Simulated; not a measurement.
# Competing defect configurations in monoclinic HfO2, charge −1

Calculated with an electronic-structure code (density functional theory, PAW, plane waves); no spin–orbit coupling unless a column names it. Supercell Hf32O64F, charge −1, a = 10.192 Å, b = 10.353 Å, c = 10.541 Å, α = 90.00°, β = 99.61°, γ = 90.00°, the single k point (¼, ¼, ¼) without its symmetry partners. All starts hold the same atoms, so total energies compare directly. Each was relaxed with PBEsol in a fixed cell; other functionals are single points on PBEsol atoms.

Starts (places in fractions of the cell):
- start 1: F started midway between two neighbours at (0.413, 0.345, 0.613)
- start 2: F started on an O site and O started in the widest void, 3.84 Å apart on the ideal sites at (0.464, 0.419, 0.580; 0.454, 0.515, 0.226)
- start 3: F started at a second open point at (0.560, 0.270, 0.513)
- start 4: an added F started as a split pair with an O atom at (0.464, 0.419, 0.580)
- start 5: F started on a Hf site and Hf started in the widest void, 1.96 Å apart on the ideal sites at (0.639, 0.521, 0.604; 0.556, 0.468, 0.751)
- start 6: F started in the widest void at (0.556, 0.282, 0.501)

Task: Which start is likely to end lowest, and by about how much?

Result: PBEsol: start 1, start 3, start 4, start 6 (one structure), by 0.79 eV over the next; r²SCAN: start 1, start 3, start 4, start 6 (one structure), by 0.84 eV over the next; HSE06: start 1, start 3, start 4, start 6 (one structure), by 0.87 eV over the next.

| start | PBEsol energy above the lowest (eV) | r²SCAN energy above the lowest (eV) | HSE06 energy above the lowest (eV) | moment (μB; PBEsol, HSE06) | nearest atoms at the end (Å) |
| --- | --- | --- | --- | --- | --- |
| start 1 | 0.00 | 0.00 | 0.00 | 0 (no spin) | Hf 2.13, O 2.24, Hf 2.28, O 2.34 |
| start 2 | 0.79 | 0.84 | 0.87 | 0 (no spin) | Hf 2.13, Hf 2.21, Hf 2.21, O 2.41 |
| start 3 | 0.00 | 0.00 | 0.00 | 0 (no spin) | Hf 2.13, O 2.24, Hf 2.28, O 2.34 |
| start 4 | 0.00 | 0.00 | 0.00 | 0 (no spin) | Hf 2.13, O 2.24, Hf 2.27, O 2.34 |
| start 5 | 2.93 | 3.19 | 3.18 | 0 (no spin) | Hf 1.89, O 2.30, O 2.30, O 2.40 |
| start 6 | 0.00 | 0.00 | 0.00 | 0 (no spin) | Hf 2.13, O 2.24, Hf 2.28, O 2.34 |

The functionals agree on the lowest. By HSE06 the Boltzmann weight of the second against the lowest is about 4e-05 at 1000 K, before site counts and vibrations. In start 1, start 4 an atom moved over 1.2 Å, so the end is another structure than the start's name says.

Nearest atoms count from the first placed atom, else from the first vacant site. Each end is a point of small forces, not tested as a minimum, and a lower structure may exist that no start reached.

Wall times with 97 atoms in the input: r2SCAN single point (6 runs), 4.8 to 8.2 s each; PBEsol relaxation (6 runs), 10 to 50 s each; HSE06 single point (6 runs), 53 to 83 s each. They ran on one NVIDIA GB200 or GB300 GPU, with 8 threads of Arm Neoverse V2. Launch command of the longest: `dft run in.yaml --threads 8 --pin off --max-ram 118750MiB --runs-dir r --events-out ev --progress --plain --backend cuda --devices 0,`. The times give a sense of scale, and aren't a controlled comparison. The hosts were shared, so the times are rough. The program was a development build.
